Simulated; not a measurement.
A generator proposed this cell of ZrP₃Os.

```yaml
crystal:
  lattice:
    - [4.48012, 0.00000, 0.00000]
    - [0.00000, 4.48012, 0.00000]
    - [0.00000, 0.00000, 4.58537]
  atoms:
    - { symbol: Zr, position: [0.00000, 0.00000, 0.00460] }
    - { symbol: P, position: [0.00000, 0.00000, 0.47900] }
    - { symbol: P, position: [0.50000, 0.00000, 0.95071] }
    - { symbol: P, position: [0.00000, 0.50000, 0.95071] }
    - { symbol: Os, position: [0.50000, 0.50000, 0.55898] }
```

Theory: DFT PBE, scalar-relativistic, plane waves, PAW. Plane waves to 420 eV, a k mesh through Γ of 4×4×4 on the computed 5-atom cell and Gaussian smearing (0.10 eV); no spin polarisation.

Energies over the elements count from the elements' standard structures at the same level, with no fitted energy shifts. The references include black phosphorus.

Problem. What does a single point on this coarse mesh give?

Solution. The pressure is 22.0 GPa (the mean over three directions, positive in compression), the largest force is 3.51 eV/Å, and the energy is +1.61 eV/atom against the elements. The shortest distance is 2.18 Å.

Problem. How much does it gain on relaxing, and where does it end?

Solution. Relaxing gains about 1.4 eV/atom (the start's value is from the coarse mesh, so the gain is rough) in 25 ionic steps and ends at +0.25 eV/atom on the finer mesh. The symmetry stays P4mm (No. 99). The volume per atom grows by 2.5 %, from 18.4 to 18.9 Å³. The shortest distance goes from 2.18 Å (Zr–P) to 2.38 Å (P–P). The ratio c/a of the conventional cell changes by a factor of 1.18. Conventional cell: a = 4.276 Å, c = 5.161 Å. Around Zr lie 6 P at 2.52–2.66 Å; P on a site of symmetry 4mm has 4 P at 2.38 Å, 2 Zr at 2.52–2.64 Å and 4 Os at 3.02 Å; Os is surrounded by 4 P at 2.40 Å and 4 P at 3.02 Å; 1 more site not described.

The last run used a 10×10×8 mesh (in the run's order of axes) for its 5-atom cell and Gaussian smearing of 0.10 eV. These runs have no spin–orbit coupling, which can matter for Os. The reference form of P is held partly by dispersion forces, which this level lacks. The relaxation can't lower the symmetry of the start. Symmetry constrained the relaxation, so the result can be a saddle point.

Wall-clock times with 5 atoms in the input, where recorded: PBE single point (2 runs), 3.9 to 16 s each; PBE cell relaxation (2 runs), 88 s to 3 min each. They ran on one thread of Intel Xeon Platinum 8259CL (Skylake/Cascade Lake). Launch command: `dft run input.yaml --threads 1 --pin off --max-ram 2560MiB --backend cpu --events-out ev --progress --plain --runs-dir out`. This isn't a like-for-like benchmark. The hosts were shared, so the times are rough. The program was a development build.
